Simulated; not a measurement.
RbAgI2 as one 4-atom ordering (P4/mmm) on the rocksalt lattice, relaxed with r2SCAN in a PAW code. It is tetragonal, P4/mmm (No. 123); a = 4.810 Å, c = 6.780 Å in the conventional setting, 39.21 Å³ an atom. Around Rb lie 6 I at 3.39–3.40 Å; around I lie 2 Rb at 3.39 Å and 4 Ag at 3.40 Å; around Ag lie 6 I at 3.39–3.40 Å; around I lie 2 Ag at 3.39 Å and 4 Rb at 3.40 Å.

The axes x, y and z are those of this cell:
```
CELL_PARAMETERS angstrom
4.80971 0.00000 0.00000
0.00000 4.80971 0.00000
0.00000 0.00000 6.77995
ATOMIC_POSITIONS crystal
Rb 0.00000 0.00000 0.00000
I 0.00000 0.00000 0.50000
Ag 0.50000 0.50000 0.50000
I 0.50000 0.50000 0.00000
```

Unstrained: The PBE gap is indirect, 0.975 eV (R to Γ), below the direct gap of 1.381 eV at Γ. The r2SCAN gap is indirect, 1.530 eV (R to Γ), below the direct gap of 1.930 eV at Γ. The HSE06 gap is indirect, 2.100 eV (R to Γ), below the direct gap of 2.470 eV at Γ. Meshes: PBE 6×6×4, r2SCAN 6×6×4, HSE06 4×4×4. Strains are changes of length per length. After each strain the atoms were relaxed again with r2SCAN within the symmetry that the strain leaves, so tilts or polar shifts that break it weren't tested; points keep the names that they have in the unstrained zone. The cell comes from a prototype generator: it can be a known phase or a hypothetical one. Spin polarisation is off.

(1) Estimate what biaxial -2.1 % in x and y, z held does to the gap.

Results:

(1) PBE: the gap goes from 0.975 to 0.988 eV (+0.013 eV); the edges move from R → Γ to X → Γ. r2SCAN: the gap goes from 1.530 to 1.551 eV (+0.021 eV); the edges move from R → Γ to X → Γ. HSE06: the gap goes from 2.100 to 2.125 eV (+0.025 eV); the edges move from R → Γ to X → Γ. The r2SCAN energy rises by 5.8 meV an atom.

Spin-orbit coupling is left out, which matters wherever the heavy atoms make up the band edges.

The meshes of the hybrids are coarse, so their gaps aren't converged to the digits shown.

Wall-clock times with 4 atoms in the input: PBE single point, 5.9 s on 4 threads; PBE band structure, 12 s on 2 threads; r2SCAN single point (2 runs), 13 to 16 s each on 2 to 4 threads; PBE relaxation, 23 s on 2 threads; r2SCAN relaxation, 43 s on 2 threads; HSE06 single point (2 runs), 2.9 to 3.4 min each on 2 to 4 threads. They ran on Arm Neoverse V1 (where recorded). The times give a sense of scale, and aren't a controlled comparison. Some hosts were shared with other jobs. The program was a development build.
